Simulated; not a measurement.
LaAs in the rocksalt structure

Computed with an electronic-structure code (plane waves, PAW, 420 eV cutoff): PBE, scalar-relativistic, no spin polarisation, 10×10×10 k-mesh, Gaussian smearing of 0.05 eV; PAW files: the program's generated set soft_2.

```
La As
1.0
     0.00000    3.09753    3.09753
     3.09753    0.00000    3.09753
     3.09753    3.09753    0.00000
La As
1 1
Direct
  0.50000 0.50000 0.50000
  0.00000 0.00000 0.00000
```

The start was a prototype's sites filled with these elements; the Crystallography Open Database holds the compound in this structure.

The cell has space group Fm-3m (read at 0.01 Å). In it the stress is -0.01, -0.01, -0.01, 0.00, 0.00, 0.00 GPa and the largest force component 0.000 eV/Å. Each change below starts from this cell, without further relaxation. Stress is in GPa, positive in compression, in the order xx, yy, zz, yz, xz, xy; energies are counted from the cell above and are free energies with the smearing's entropy, which match forces and stress in a metal.

**Question.** One atom was moved along a Cartesian axis, and these forces appeared. Which atom, and about how far?
| atom | Fx (eV/Å) | Fy | Fz |
| --- | --- | --- | --- |
| La1 | 0.211 | 0.000 | 0.000 |
| As2 | -0.211 | 0.000 | 0.000 |

**Answer.** Atom 2 (As) is moved by 0.08 Å along x; the energy changes by 8.1 meV per cell. Moving the other atom the opposite way is the same thing.

**Question.** What happens when atom 2 (As) is moved by 0.02 Å along x?

**Answer.** The energy changes by 0.5 meV per cell, and the force on it along the shift is -0.0490 eV/Å (−F/u = 2.45 eV/Å²). Stress: 0.02, -0.01, -0.01, 0.00, 0.00, 0.00.
```tsv
atom	Fx (eV/Å)	Fy	Fz
La1	0.049	0.000	0.000
As2	-0.049	0.000	0.000
```

**Question.** A single strain component, atoms carried along, gave the stress -0.01, -0.01, -0.01, 0.00, -0.58, 0.00. Which component, and about how large?

**Answer.** An engineering strain of 2 % in xz; the energy changes by 2.2 meV per cell.

**Question.** A single strain component, atoms carried along, gave the stress -0.24, -0.24, -1.41, 0.00, 0.00, 0.00. Which component, and about how large?

**Answer.** An engineering strain of 1 % in zz; the energy changes by 2.7 meV per cell.

**Question.** All atoms and the cell are disturbed at random:
```xyz
2
Lattice="-0.0107 3.1394 3.1522 3.1203 0.0124 3.1292 3.1213 3.1174 0.0113" Properties=species:S:1:pos:R:3 pbc="T T T"
La    3.1093    3.1072    3.1474
As    0.0061    0.0274   -0.0010
```
Give the energy change, the stress and the forces.

**Answer.** 14.7 meV per cell; stress -1.76, -1.44, -2.07, -0.32, 0.11, 0.08 GPa.
```tsv
atom	Fx (eV/Å)	Fy	Fz
La1	0.026	0.125	-0.001
As2	-0.026	-0.125	0.001
```

**Question.** All atoms and the cell are disturbed at random:
```xyz
2
Lattice="-0.0556 3.0996 3.0870 3.0496 -0.0534 3.0848 3.0590 3.1068 -0.0628" Properties=species:S:1:pos:R:3 pbc="T T T"
La    3.0591    3.0227    3.1024
As   -0.0326    0.0538   -0.0479
```
Give the energy change, the stress and the forces.

**Answer.** 39.9 meV per cell; stress 0.39, -0.95, -0.65, 0.70, 0.47, 0.54 GPa. The gap on the mesh goes from zero (metallic) to 0.17 eV.
```tsv
atom	Fx (eV/Å)	Fy	Fz
La1	-0.192	0.257	-0.237
As2	0.192	-0.257	0.237
```

Scalar-relativistic only: spin–orbit splittings of the heavy atoms' levels are missing.

Timing: 7 timed runs behind this (PBE single point; inputs of 2 atoms) needed 2 to 17 s of wall time each (median 4.3 s), on 2 threads of Intel Xeon Platinum 8488C (Sapphire Rapids). Launch command: `dft run input.yaml --threads 2 --pin off --max-ram 3072MiB --backend cpu --events-out ev --progress --plain --runs-dir out`. The hosts were shared, so the times are rough. The program was a development build.
